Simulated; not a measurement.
The calculation used DFT PBE, scalar-relativistic, plane waves, PAW. Cutoff 420 eV, Γ-centred meshes of about 0.25 Å⁻¹ or finer for metals and 0.3 Å⁻¹ for insulators (2π included), Gaussian smearing. No spin polarisation.

These are static total energies at zero pressure.

Two forms of SiSbSe were relaxed alike.

A.

```cif
data_structure
_symmetry_space_group_name_H-M 'P2_13'
_symmetry_Int_Tables_number 198
_cell_length_a 6.6198
_cell_length_b 6.6198
_cell_length_c 6.6198
_cell_angle_alpha 90.000
_cell_angle_beta 90.000
_cell_angle_gamma 90.000
_cell_volume 290.09
loop_
_atom_site_label
_atom_site_type_symbol
_atom_site_symmetry_multiplicity
_atom_site_Wyckoff_symbol
_atom_site_fract_x
_atom_site_fract_y
_atom_site_fract_z
_atom_site_occupancy
Si1 Si 4 a 0.50043 0.49957 0.99957 1
Sb1 Sb 4 a 0.11688 0.88312 0.38312 1
Se1 Se 4 a 0.88702 0.11298 0.61298 1
```

B.

```cif
data_structure
_symmetry_space_group_name_H-M 'P4mm'
_symmetry_Int_Tables_number 99
_cell_length_a 3.3332
_cell_length_b 3.3332
_cell_length_c 7.2487
_cell_angle_alpha 90.000
_cell_angle_beta 90.000
_cell_angle_gamma 90.000
_cell_volume 80.53
loop_
_atom_site_label
_atom_site_type_symbol
_atom_site_symmetry_multiplicity
_atom_site_Wyckoff_symbol
_atom_site_fract_x
_atom_site_fract_y
_atom_site_fract_z
_atom_site_occupancy
Si1 Si 1 b 0.50000 0.50000 0.91902 1
Sb1 Sb 1 b 0.50000 0.50000 0.56015 1
Se1 Se 1 a 0.00000 0.00000 0.04169 1
```

Problem. Which is lower in energy, and by how much?

Solution. B is lower, by 56 meV/atom. A has space group P2_13 (No. 198), 24.2 Å³/atom and no gap on its mesh; B has space group P4mm (No. 99), 26.8 Å³/atom and no gap. The shortest distance is 2.64 Å (Sb–Se) in A and 2.52 Å (Si–Se) in B. Even the lower one lies +0.05 eV/atom against the reference forms of the elements (uncorrected), so neither is stable at this level. In A, Si is surrounded by 3 Sb at 2.76 Å and 3 Se at 2.77 Å; Sb is surrounded by 1 Se at 2.64 Å and 3 Si at 2.76 Å; around Se lie 1 Sb at 2.64 Å and 3 Si at 2.77 Å. In B, around Si lie 4 Se at 2.52 Å and 1 Sb at 2.60 Å; Sb has 1 Si at 2.60 Å; around Se lie 4 Si at 2.52 Å. Both come from trial cells of a structure search, whose lowest cell (P2/m, 33.8 Å³/atom) lies 179 meV/atom below the lower of the two.

No dispersion correction is applied, so the spacing and binding between layers, chains or molecules are poorly described (P4mm), and this can change margins and order among such cells. These runs have no spin–orbit coupling, which can matter for Sb. In P4mm an odd number of electrons in the primitive cell allows no gap without spin; a larger cell or a magnetic state could open one. Cells relaxed within their symmetry can be saddle points. Some types were kept out of the candidates beforehand, so the set may lack a known form.

Run times: 3 of the runs behind this (PBE cell relaxation; inputs of 3 to 12 atoms) took 40 s to 1.7 min of wall time each, on one thread of AMD EPYC 9R45 (Zen 5). Launch command: `dft run input.yaml --threads 1 --pin off --max-ram 2560MiB --backend cpu --events-out ev --progress --plain --runs-dir out`. The hosts were shared with other jobs. The program was a development build.
